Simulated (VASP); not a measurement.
# NbSeS in VASP: a series of runs, part 2 of 2

VASP 6.6.1. The steps go on from the part before.

**5. Single point, PBE+D3(BJ)**

This run uses another cell than the first one, of 129.61 Å³/atom, 1.220 times its volume.

The input, INCAR:

```
PREC = Accurate
ENCUT = 520
EDIFF = 1E-7
ISMEAR = 0
SIGMA = 0.1
LREAL = False
LASPH = True
NELM = 60
ALGO = Normal
ISIF = 2
LWAVE = False
LCHARG = True
LDIPOL = True
IDIPOL = 3
DIPOL = 0.5 0.5 0.500
GGA = PE
IVDW = 12
LELF = True
LVHAR = True
LVACPOTAV = True
NBANDS = 20
```

The input, KPOINTS:

```
Automatic mesh
0
Gamma
  6 6 1
```

The input, POSCAR:

```
NbSeS
1.0
    3.7457174400      0.0000000000      0.0000000000
   -1.8728587200      3.2438864584      0.0000000000
    0.0000000000      0.0000000000     32.0000000000
Nb S Se
1 1 1
Direct
    0.0000000000      0.0000000000      0.5000000000
    0.3333333333      0.6666666667      0.5496401825
    0.6666666667      0.3333333333      0.4503598175
```

Potentials or basis: VASP PAW PBE potentials, release 64 (Nb_sv, S, Se).

Run with:

```console
cat potpaw_PBE.64/Nb_sv/POTCAR potpaw_PBE.64/S/POTCAR potpaw_PBE.64/Se/POTCAR > POTCAR
mpirun -np 1 vasp_std > vasp.out
```

OUTCAR:

```text
PREC = Accurate
   ENCUT = 520
   EDIFF = 1E-7
   ISMEAR = 0
   LREAL = False
   LASPH = True
   NELM = 60
   ISIF = 2
   GGA = PE
   IVDW = 12
 IVDW          = 12

 ion  position               nearest neighbor table
   1  0.000  0.000  0.500-   2 2.68   3 2.68   2 2.68   3 2.68   3 2.68   2 2.68
   2  0.333  0.667  0.550-   1 2.68   1 2.68   1 2.68
   3  0.667  0.333  0.450-   1 2.68   1 2.68   1 2.68

  LATTYP: Found a hexagonal cell.
 ALAT       =     3.7457174400
 C/A-ratio  =     8.5430896784

  Lattice vectors:

 A1 = (   3.7457174400,   0.0000000000,   0.0000000000)
[... 341 lines left out ...]
  --------------------------------------------------------------------------------------
  -------------------------------------------------------------------------------------
  Total      -7.10700    -7.10700    -4.22819     0.00000     0.00000    -0.00000
  in kB     -29.28509   -29.28509   -17.42267     0.00000     0.00000    -0.00000
  external pressure =      -25.33 kB  Pullay stress =        0.00 kB

 VOLUME and BASIS-vectors are now :
 -----------------------------------------------------------------------------
  energy-cutoff  :      520.00
  volume of cell :      388.82
      direct lattice vectors                 reciprocal lattice vectors
     3.745717440  0.000000000  0.000000000     0.266971552  0.154136098  0.000000000
    -1.872858720  3.243886458  0.000000000     0.000000000  0.308272195  0.000000000
     0.000000000  0.000000000 32.000000000     0.000000000  0.000000000  0.031250000

 POSITION                                       TOTAL-FORCE (eV/Angst)
 -----------------------------------------------------------------------------------
      0.00000      0.00000     16.00000         0.000000     -0.000000      1.472817
     -0.00000      2.16259     17.58849         0.000000     -0.000000     -2.061031
      1.87286      1.08130     14.41151        -0.000000      0.000000      0.588214
 -----------------------------------------------------------------------------------
    total drift:                               -0.000000     -0.000000      0.000231

  FREE ENERGIE OF THE ION-ELECTRON SYSTEM (eV)
  ---------------------------------------------------
  free  energy   TOTEN  =       -20.7330414392 eV

  energy  without entropy=      -20.7232690528  energy(sigma->0) =      -20.72815525

 vacuum level on the upper side and lower side of the slab         2.225         1.577
```

Wall time 1.8 min (1 thread of Intel Xeon Platinum 8488C (Sapphire Rapids), shared host); peak memory 0.48 GiB.

What came out:

```
Free energy                     : -20.7330 eV
Largest force                   : 2.061 eV/Å
Band gap on the k mesh          : none (metal or under the smearing width)
Dispersion energy per atom      : -0.261 eV
Work function of the upper face : 5.61 eV
Work function of the lower face : 4.96 eV
```

Forces on the atoms (eV/Å):
```
Nb   0.000  0.000  1.473
S    0.000  0.000 -2.061
Se   0.000  0.000  0.588
```

Levels at points of the mesh, in eV from the Fermi level:
| k point | band 9 | band 10 | band 11 | band 12 | band 13 | band 14 | band 15 | band 16 | band 17 | band 18 |
| --- | --- | --- | --- | --- | --- | --- | --- | --- | --- | --- |
| (0.00, 0.00, 0.00) | -3.21 | -1.76 | -0.70 | -0.70 | -0.20 | -0.20 | 0.41 | 3.00 | 3.00 | 3.99 |
| (0.50, 0.00, 0.00) | -3.24 | -3.14 | -2.16 | -1.69 | -0.63 | 0.92 | 1.35 | 3.15 | 3.59 | 5.08 |

**6. Single point, PBE+D3(BJ) (strain along x -0.020, atoms relaxed)**

The input, INCAR:

```
SYSTEM = NbSeS
PREC = Accurate
ENCUT = 520
EDIFF = 1E-6
ISMEAR = 0
SIGMA = 0.1
LREAL = .FALSE.
LASPH = .TRUE.
NELM = 60
ALGO = Normal
ISIF = 2
LWAVE = .FALSE.
LCHARG = .FALSE.
LDIPOL = .TRUE.
IDIPOL = 3
DIPOL = 0.5 0.5 0.500
GGA = PE
IVDW = 12
NBANDS = 20
```

The input, KPOINTS:

```
regular mesh
0
G
  15 15 1
  0 0 0
```

The input, POSCAR:

```
NbSeS
1.0
    3.3228936420      0.0000000000      0.0000000000
   -1.6614468210      2.9364390898      0.0000000000
    0.0000000000      0.0000000000     32.0000000000
Nb S Se
1 1 1
Direct
    0.0003229099      0.0006458198      0.5022332694
    0.3310448229      0.6620896458      0.5497912515
    0.6686322672      0.3372645344      0.4479754791
```

Potentials or basis: VASP PAW PBE potentials, release 64 (Nb_sv, S, Se).

Run with:

```console
cat potpaw_PBE.64/Nb_sv/POTCAR potpaw_PBE.64/S/POTCAR potpaw_PBE.64/Se/POTCAR > POTCAR
mpirun -np 1 vasp_std > vasp.out
```

It took 9.4 min on 1 thread of Intel Xeon Platinum 8488C (Sapphire Rapids), shared host; peak memory 0.73 GiB.

It converged, with:

```yaml
Free_energy: -21.5539 eV
Largest_force: 0.029 eV/Å
Band_gap_on_the_k_mesh: none (metal or under the smearing width)
Dispersion_energy_per_atom: -0.325 eV
```

Forces on the atoms (eV/Å):
```
Nb   0.000 -0.006  0.028
S    0.000  0.004 -0.029
Se   0.000  0.002  0.001
```

Levels at points of the mesh, in eV from the Fermi level:
```csv
k point,band 9,band 10,band 11,band 12,band 13,band 14,band 15,band 16
"(0.00, 0.00, 0.00)",-3.04,-2.48,0.00,0.10,0.15,0.20,0.26,3.81
```

**7. The runs side by side**

| task | cell | k mesh | gap on the mesh (eV) | largest force (eV/Å) | work function (eV) |
| --- | --- | --- | --- | --- | --- |
| relaxation of the atoms | atoms relaxed from: strain along x -0.020, atoms relaxed | 15 × 15 × 1 | none | - | - |
| single point | P3m1, 106.2 Å³/atom | 15 × 15 × 1 | none | 0.03 | - |
| single point | P3m1, 107.92 Å³/atom | 15 × 15 × 1 | none | 0.17 | 5.28 |
| single point | P3m1, 129.61 Å³/atom | 6 × 6 × 1 | none | 2.06 | 5.61 |
| single point | strain along x -0.020, atoms relaxed | 15 × 15 × 1 | none | 0.03 | - |

Alike in all rows: level PBE+D3(BJ); potentials or basis VASP PAW PBE potentials, release 64 (Nb_sv, S, Se); no spin polarisation; cutoff (eV) 520; smearing gaussian 0.1 eV.

Every run on the cell as given and a fine mesh finds a metal.

Absolute energies hang on the potentials; compare differences alone.
